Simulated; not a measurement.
**LiBH₄ (P1) at 3 levels of theory**

One geometry, relaxed with PBE; plane waves with PAW potentials, scalar-relativistic. No spin polarisation. Gaps are the least over mesh and band path; pressure is positive in compression.

```xyz
12
Lattice="4.2453 0.0000 0.0000 0.0562 4.2554 0.0000 0.2136 0.2248 5.7840" Properties=species:S:1:pos:R:3 pbc="T T T"
Li    0.3708    4.3781    5.7820
Li    2.0233    2.4662    2.8897
B     4.4153    2.2675    4.4732
B     2.2161    0.0635    1.3113
H     0.3682    2.2420    5.6842
H     3.1808    3.6651    1.8112
H     0.5653    3.3360    4.0181
H     2.4088    1.2477    1.5204
H     3.2183    2.1356    4.2917
H     1.1933    3.9609    1.7720
H     0.7717    1.3386    3.9461
H     2.2767    4.1475    0.0961
```

```tsv
level	cutoff (eV)	k mesh	gap (eV)	pressure (GPa)
PBE	420	6×6×4	6.14	0.0
r2SCAN	500	6×6×4	6.58	-1.0
LDA	420	6×6×4	5.68	-1.8
```

The cell was found from a structure generator's guess, not taken from experiment.

Wall-clock times with 12 atoms in the input, where recorded: PBE cell relaxation, 8.9 s; PBE single point, 33 s; LDA single point, 36 s; r2SCAN single point, 66 s. They ran on 4 threads of Arm Neoverse V1. This isn't a like-for-like benchmark. The hosts were shared with other jobs. The program was a development build.
